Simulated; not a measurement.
**NbInO₄: reading a single point**

```
O Nb In
1.0
     4.88527    0.00000    0.00000
     0.00000    5.84091    0.00000
    -0.12972    0.00000    5.21427
O Nb In
8 2 2
Direct
  0.23977 0.11908 0.59863
  0.76023 0.11908 0.90137
  0.76023 0.88092 0.40137
  0.23977 0.88092 0.09863
  0.28482 0.39701 0.06319
  0.71518 0.39701 0.43681
  0.71518 0.60299 0.93681
  0.28482 0.60299 0.56319
  0.50000 0.67397 0.25000
  0.50000 0.32603 0.75000
  0.00000 0.17845 0.25000
  0.00000 0.82155 0.75000
```

Single point with r2SCAN, no spin polarisation. Cutoff 500 eV, PAW datasets, 5×5×5 Γ-centred k mesh, fermi-dirac filling (width 0.1 eV).

Give the Bader charges.

Bader charges in e: Nb +2.88, In +2.04, O -1.25 to -1.21. In the mean Nb gives up most and O takes most.

Which atom feels the largest force, and which way?

The largest is on O1 (and as large on other atoms): 0.49 eV/Å, components (0.28, 0.37, 0.18). It makes 9° with the line to a nearest neighbour, Nb10 at 1.91 Å, pointing towards it.

Metal or insulator? Give the gap.

The gap is 3.65 eV, indirect (the least direct gap found is 3.77 eV).

What do density and ELF say about some of the short contacts?

O–Nb at 1.91 Å: least valence density 1.05 e/Å³ and ELF 0.29 there. O–In at 2.14 Å: least valence density 0.52 e/Å³ and ELF 0.15 there. Both are smooth PAW fields, read partly inside the augmentation spheres.

Origin: a known structure type with other elements, at an estimated volume, so it need not be a known compound.

Time and hardware: the run behind this (12 atoms in its input) took 4.2 min of wall time on one thread (processor not recorded). The program was a development build.
